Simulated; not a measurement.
Level of theory: DFT PBE, scalar-relativistic, plane waves, PAW. The screen uses 420 eV, coarse Γ-centred meshes (up to 0.6 Å⁻¹ on the start cell), Gaussian smearing of 0.15 eV, tolerances of 0.08 eV/Å and 0.8 GPa and 16 steps at most, with the symmetry of each start kept. No spin polarisation. Energies are free energies per atom, good to about 0.1 eV/atom between metallic cells, end volumes are rough, and groups of ends are read at 0.1 Å.

Two unrelaxed guesses for Bi₃SbO₃:

A.

```cif
data_structure
_symmetry_space_group_name_H-M 'Pm-3m'
_symmetry_Int_Tables_number 221
_cell_length_a 5.2300
_cell_length_b 5.2300
_cell_length_c 5.2300
_cell_angle_alpha 90.000
_cell_angle_beta 90.000
_cell_angle_gamma 90.000
_cell_volume 143.06
loop_
_atom_site_label
_atom_site_type_symbol
_atom_site_symmetry_multiplicity
_atom_site_Wyckoff_symbol
_atom_site_fract_x
_atom_site_fract_y
_atom_site_fract_z
_atom_site_occupancy
Sb1 Sb 1 a 0.00000 0.00000 0.00000 1
Bi1 Bi 3 c 0.50000 0.00000 0.50000 1
O1 O 3 d 0.50000 0.00000 0.00000 1
```

B.

```cif
data_structure
_symmetry_space_group_name_H-M 'R-3m:H'
_symmetry_Int_Tables_number 166
_cell_length_a 6.5627
_cell_length_b 6.5627
_cell_length_c 12.7069
_cell_angle_alpha 90.000
_cell_angle_beta 90.000
_cell_angle_gamma 120.000
_cell_volume 473.96
loop_
_atom_site_label
_atom_site_type_symbol
_atom_site_symmetry_multiplicity
_atom_site_Wyckoff_symbol
_atom_site_fract_x
_atom_site_fract_y
_atom_site_fract_z
_atom_site_occupancy
Sb1 Sb 3 a 0.00000 0.00000 0.00000 1
Bi1 Bi 9 e 0.16667 0.33333 0.33333 1
O1 O 6 c 0.33333 0.66667 0.37814 1
O2 O 3 b 0.33333 0.66667 0.16667 1
```

Task: Compare their energies before and after the relaxation.

Result: As given, A is lower by 0.78 eV/atom. Relaxed, B is lower by 0.15 eV/atom, so the order turns round. A goes from Pm-3m at 20.4 Å³/atom to Pm-3m at 19.4 Å³/atom and gains 0.02 eV/atom. B goes from R-3m at 22.6 Å³/atom to R-3m at 21.1 Å³/atom and gains 0.95 eV/atom. The closest pair in A goes from Bi–O and Sb–O at 2.62 Å to Bi–O and Sb–O at 2.57 Å. The closest pair in B goes from Bi–O at 1.98 Å to Sb–O at 2.23 Å. At the end: counting O atoms around Bi and Sb (those within 1.25 times the shortest such distance or 1.15 times the sum of covalent radii; a plus sign parts nearer from farther groups; the shortest distance is added where it is long for a bond), A has Bi 4 from 2.6 Å, Sb 6 from 2.6 Å and B has Bi 2+2, Sb 2.

Spin–orbit coupling, which can matter for Bi and Sb, is left out.

Cost: of two of the runs behind this (PBE cell relaxation; inputs of 7 atoms), the shorter took 4.4 s of wall time and the longer 12 s, on one thread of AMD EPYC 9R45 (Zen 5). Launch command: `dft run input.yaml --threads 1 --pin off --max-ram 2560MiB --backend cpu --events-out ev --progress --plain --runs-dir out`. The hosts were shared with other jobs. The program was a development build.
